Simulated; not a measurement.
**Tl2S: from a first guess to the relaxed fluorite type**

First guess:

```xyz
3
Lattice="0.0000 3.2595 3.2595 3.2595 0.0000 3.2595 3.2595 3.2595 0.0000" Properties=species:S:1:pos:R:3 pbc="T T T"
S     0.0000    0.0000    0.0000
Tl    1.6298    1.6298    1.6298
Tl    4.8893    4.8893    4.8893
```

These are results of DFT, PBE, PAW with the program's default frozen-core files, scalar-relativistic, not measurements.

Cell and atoms relax within the symmetry of the start on a 10×10×10 k mesh with 0.05 eV Fermi–Dirac smearing.

The start is built from a prototype, known or not as a phase of this compound; the cutoff is 420 eV.

Spin–orbit coupling is left out, though it moves levels of the heavy atoms by tenths of an eV or more.

Problem. What is the pressure of the first guess?

Solution. 20.3 GPa.

Problem. What does it relax to?

Solution. a = 7.372 Å, b = 7.372 Å, c = 7.372 Å, α = 90.00°, β = 90.00°, γ = 90.00° (conventional cell), 33.39 Å³ per atom:
Space group Fm-3m (No. 225). a = 7.372 Å, b = 7.372 Å, c = 7.372 Å, α = 90.00°, β = 90.00°, γ = 90.00°
```csv
atom,site,symmetry,x,y,z
S,4a,m-3m,0.0000,0.0000,0.0000
Tl,8c,-43m,0.2500,0.7500,0.7500
```

Problem. How much energy does the relaxation release?

Solution. 461 meV/atom.

The run behind this (3 atoms in its input) took 31 s of wall time on one thread of Arm Neoverse V2, with a peak memory of 0.4 GiB. Launch command: `dft run input.yaml --threads 1 --pin off --max-ram 4096MiB --backend cpu --events-out ev --progress --plain --runs-dir out`. The host was shared with other jobs. The program was a development build.
